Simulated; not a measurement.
Level of theory: DFT PBE, scalar-relativistic, plane waves, PAW. Settings: cutoff 420 eV, Γ-centred meshes spaced at most about 0.3 Å⁻¹ (2π included), Gaussian smearing. No spin polarisation.

Temperature and zero-point effects are left out.

Task: Order these relaxed structures of MgSn₂N₂ by energy, lowest first, with the energy over the lowest of them.
A.

Space group P-3m1 (No. 164). a = 3.257 Å, b = 3.257 Å, c = 9.120 Å, α = 90.00°, β = 90.00°, γ = 120.00°
| atom | site | symmetry | x | y | z |
| --- | --- | --- | --- | --- | --- |
| Mg | 1a | -3m. | 0.0000 | 0.0000 | 0.0000 |
| Sn | 2d | 3m. | 0.6667 | 0.3333 | 0.2876 |
| N | 2d | 3m. | 0.3333 | 0.6667 | 0.1448 |

B.

Space group R-3m:H (No. 166). a = 4.181 Å, b = 4.181 Å, c = 17.962 Å, α = 90.00°, β = 90.00°, γ = 120.00°
```
atom  site  symmetry       x       y       z
  Mg    3a       -3m  0.0000  0.0000  0.0000
  Sn    6c        3m  0.3333  0.6667  0.8995
   N    6c        3m  0.3333  0.6667  0.7802
```

C.

Space group Pmmm (No. 47). a = 3.089 Å, b = 4.942 Å, c = 11.230 Å, α = 90.00°, β = 90.00°, γ = 90.00°
| atom | site | symmetry | x | y | z |
| --- | --- | --- | --- | --- | --- |
| Mg | 1f | mmm | 0.5000 | 0.5000 | 0.0000 |
| Sn | 2t | mm2 | 0.5000 | 0.5000 | 0.7358 |
| N | 2r | mm2 | 0.0000 | 0.5000 | 0.8651 |

Result: A (0 meV/atom), C (318 meV/atom), B (361 meV/atom). Counting N atoms around Mg and Sn (those within 1.25 times the shortest such distance or 1.15 times the sum of covalent radii; a plus sign parts nearer from farther groups): A has Mg 6, Sn 3; C has Mg 4, Sn 2; B has Mg 2, Sn 1+3. All come from invented guesses. Shaken at random and relaxed again, C came back.

Weakly bound directions are ill-defined at this level, which has no dispersion term (P-3m1, Pmmm), and this can change margins and order among such cells. Cells without such a test can be saddle points. Some types were kept out of the candidates beforehand, so the set may lack a known form.
